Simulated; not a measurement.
Theory: DFT PBE, scalar-relativistic, plane waves, PAW. Settings: cutoff 420 eV, Γ-centred meshes spaced at most about 0.3 Å⁻¹, and about 0.25 Å⁻¹ or finer for metals (2π included), Gaussian smearing. No spin polarisation.

All energies are static (0 K, no zero-point motion).

Two forms of ScIn2Sb3 were relaxed alike.

A.

```cif
data_structure
_symmetry_space_group_name_H-M 'P4mm'
_symmetry_Int_Tables_number 99
_cell_length_a 4.3156
_cell_length_b 4.3156
_cell_length_c 8.8360
_cell_angle_alpha 90.000
_cell_angle_beta 90.000
_cell_angle_gamma 90.000
_cell_volume 164.57
loop_
_atom_site_label
_atom_site_type_symbol
_atom_site_symmetry_multiplicity
_atom_site_Wyckoff_symbol
_atom_site_fract_x
_atom_site_fract_y
_atom_site_fract_z
_atom_site_occupancy
Sc1 Sc 1 a 0.00000 0.00000 0.35051 1
In1 In 2 c 0.50000 0.00000 0.98295 1
Sb1 Sb 2 c 0.50000 0.00000 0.61150 1
Sb2 Sb 1 b 0.50000 0.50000 0.27539 1
```

B.

```cif
data_structure
_symmetry_space_group_name_H-M 'I-4m2'
_symmetry_Int_Tables_number 119
_cell_length_a 4.6975
_cell_length_b 4.6975
_cell_length_c 19.8618
_cell_angle_alpha 90.000
_cell_angle_beta 90.000
_cell_angle_gamma 90.000
_cell_volume 438.28
loop_
_atom_site_label
_atom_site_type_symbol
_atom_site_symmetry_multiplicity
_atom_site_Wyckoff_symbol
_atom_site_fract_x
_atom_site_fract_y
_atom_site_fract_z
_atom_site_occupancy
Sc1 Sc 2 a 0.00000 0.00000 0.00000 1
In1 In 4 e 0.50000 0.50000 0.16654 1
Sb1 Sb 2 c 0.00000 0.50000 0.25000 1
Sb2 Sb 4 f 0.50000 0.00000 0.08238 1
```

Question: Which form is favoured at zero pressure, and by what margin per atom?

Answer: B is lower, by 15 meV/atom. A has space group P4mm (No. 99), 27.4 Å³/atom and no gap on its mesh; B has Sc and In ordered on zinc blende sites, space group I-4m2 (No. 119), 36.5 Å³/atom and a gap of 0.36 eV. Counting Sb atoms around In and Sc (those within 1.25 times the shortest such distance or 1.15 times the sum of covalent radii, 1.27 where that leaves under three), A has Sc 8, In 3 and B has Sc 4, In 4. A holds Sb–Sb nets (shortest 3.05 Å); in B the shortest Sb–Sb distance is 4.66 Å. The lower one is the more open, so pressure narrows the difference. In A, around Sc lie 8 Sb at 3.12–3.16 Å; In has 4 In at 3.05 Å and 3 Sb at 3.28–3.37 Å; Sb on a site of symmetry 2mm has 4 Sb at 3.05 Å, 2 Sc at 3.16 Å, 1 In at 3.28 Å and 2 Sb at 3.67 Å; 1 more site not described. In B, Sc is surrounded by 4 Sb at 2.86 Å; In is surrounded by 4 Sb at 2.87–2.88 Å; Sb on a site of symmetry -4m2 has 4 In at 2.87 Å; 1 more site not described. Both come from invented guesses. The lowest form computed isn't among them: it has space group P3m1 (No. 156), 33.4 Å³/atom and lies 37 meV/atom below the best shown.

The k mesh leaves some 4 meV/atom of noise in the energy of each metallic cell. Spin–orbit coupling, which can matter for Sb, is left out. Kohn–Sham gaps at this level usually fall short of measured ones. The missing spin–orbit coupling can work the other way here. Cells relaxed within their symmetry can be saddle points. Some types were kept out of the candidates beforehand, so the set may lack a known form.
